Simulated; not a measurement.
Input and command of a plane-wave DFT calculation:

```yaml
crystal:
  lattice:
    - [2.1878667791, 0.0, 0.0]
    - [-1.0939333896, 1.8947482108, 0.0]
    - [0.0, 0.0, 15.1961346704]
  atoms:
    - { symbol: Li, position: [0.3333333333, 0.6666666667, 0.6250721635] }
    - { symbol: Li, position: [0.6666666667, 0.3333333333, 0.1250721635] }
    - { symbol: Li, position: [0.3333333333, 0.6666666667, 0.8749278365] }
    - { symbol: Li, position: [0.6666666667, 0.3333333333, 0.3749278365] }
    - { symbol: B, position: [0.3333333333, 0.6666666667, 0.25] }
    - { symbol: B, position: [0.6666666667, 0.3333333333, 0.75] }
    - { symbol: B, position: [0.0, 0.0, 0.0] }
    - { symbol: B, position: [0.0, 0.0, 0.5] }
basis:
  ecutwfc: 420
kpoints:
  mp_grid: { grid: [18, 18, 4] }
hamiltonian:
  xc: pbe
scf:
  occupations: { method: gaussian, width: 0.1 }
output:
  forces: true
  stress: true
  eigenvalues: true
relax:
  adjacent_minimum: "off"
  f_tol: 0.01
  max_steps: 80
  cell: { stress_tol: 0.05 }
```

```bash
dft run input.yaml --threads 1 --pin off --max-ram 2560MiB --backend cpu --events-out ev --progress --plain --runs-dir out
```

Processor: Intel(R) Xeon(R) Platinum 8375C CPU @ 2.90GHz (Ice Lake), 1 thread, on a host shared with other jobs.

How long does it run, and how much memory does it take?

About 31 s on 1 thread of Intel(R) Xeon(R) Platinum 8375C CPU @ 2.90GHz (Ice Lake), with other jobs on the host, peak memory 0.47 GiB. It solves 20 bands at 111 k points (the mesh reduced by the symmetry that the task leaves, which can be less than the crystal's) with about 1263 plane waves (on the last cell), in 20 SCF iterations over 5 ionic steps.
